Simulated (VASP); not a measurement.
Runs of VASP 6.6.1 on NiSe2. The structure is cubic, space group Fm-3m (No. 225). The conventional cell has a = 5.896 Å, b = 5.896 Å, c = 5.896 Å, α = 90.00°, β = 90.00°, γ = 90.00°. Around Ni (site symmetry m-3m) lie 8 Se at 2.55 Å. Se (site symmetry -43m) is surrounded by 4 Ni at 2.55 Å. The cell comes from a database or a generator and needn't be the stable form of this composition.

```csv
level,spin,U,gap on the mesh (eV),pressure (GPa),moment (μB)
r2SCAN+U,"collinear, random start",Ni d U = 3 eV,none,6.8,1.00
PBE+U,"collinear, zero start",Ni d U = 3 eV,none,6.1,0.00
r2SCAN,"collinear, random start",-,none,(a),0.76
r2SCAN,"collinear, zero start",-,none,6.2,0.00
PBE+U,off,Ni d U = 8 eV,none,(b),-
PBE+U,"collinear, random start",Ni d U = 3 eV,none,6.8,0.72
PBE+U,"collinear, ferromagnetic start",Ni d U = 3 eV,none,6.8,0.72
PBE+U,"collinear, random start",Ni d U = 8 eV,none,4.9,0.86
```

Alike in all rows: task single point; potentials or basis VASP PAW PBE potentials, release 64 (Ni, Se); cell as given; k mesh 6 × 6 × 6; cutoff (eV) 520; smearing gaussian 0.05 eV.

Estimate the missing entries.

(a) 6.9; (b) 2.0.

Caveats: a cell with one magnetic atom can't hold antiferromagnetic order, which such compounds often take (some runs); the PAW data sets were made with another functional, which shifts forces and pressure a little (some runs); U without spin polarisation on a metal has little footing (some runs).

A k mesh can miss the band edges, and the runs leave out spin-orbit coupling on Se.

A gap of «none» marks a metal or a gap under the smearing width.

Not every run made on this cell is shown here.

Wall times with 3 atoms in the input: PBE+U single point (5 runs), 42 s to 1.8 min each on one MPI rank of AMD EPYC 7571; r2SCAN single point (2 runs), 1.9 to 2.6 min each on one MPI rank of Intel Xeon Platinum 8259CL (Skylake/Cascade Lake); r2SCAN+U single point, 3.4 min on one MPI rank of Intel Xeon Platinum 8259CL (Skylake/Cascade Lake). Launch command: `mpirun -np 1 vasp_std > vasp.out`. This isn't a like-for-like benchmark. The hosts were shared with other jobs.
